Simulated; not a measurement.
Crystal: TePd.

```
Pd Te
1.0
     0.00000    3.31060    3.31060
     3.31060    0.00000    3.31060
     3.31060    3.31060    0.00000
Pd Te
1 1
Direct
  0.00000 0.00000 0.00000
  0.25000 0.25000 0.25000
```

Measurements of this composition are mostly on another form, of space group No. 194.

Base run:

```yaml
Program: an electronic-structure code
Functional: LDA
Potentials_or_basis: built-in PAW
Cutoff: "420 eV (not typed: the program's choice for these potentials)"
k_mesh: 7 × 7 × 7
Occupations: fermi-dirac, width 0.05 eV
Spin: no spin polarisation
Hubbard_terms: Pd d U = 8 eV
```

Its results: band gap on the k mesh none (metal or under the smearing width); pressure -11.7 GPa.

The run is repeated on the same cell with these changes: hubbard terms from Pd d U = 8 eV to Pd d U = 6 eV. What comes out?

Band gap on the k mesh none (metal or under the smearing width); pressure -12.1 GPa.

Caveats: spin-orbit coupling is left out, which moves the levels of the heavy elements; U without spin polarisation on a metal has little footing; the PAW data sets come from PBE, with cores solved anew for the run's functional, which leaves a small shift of forces and pressure; the U is typed as a test and isn't derived for this compound.

Of two timed runs behind this (LDA+U band structure; inputs of 2 atoms), the shorter took 7.9 s of wall time and the longer 8.2 s, on 2 threads of Arm Neoverse V1. Launch command: `dft run input.yaml --threads 2 --pin off --max-ram 5632MiB --backend cpu --events-out ev --progress --plain --runs-dir out`. The hosts were shared, and the program was a development build.
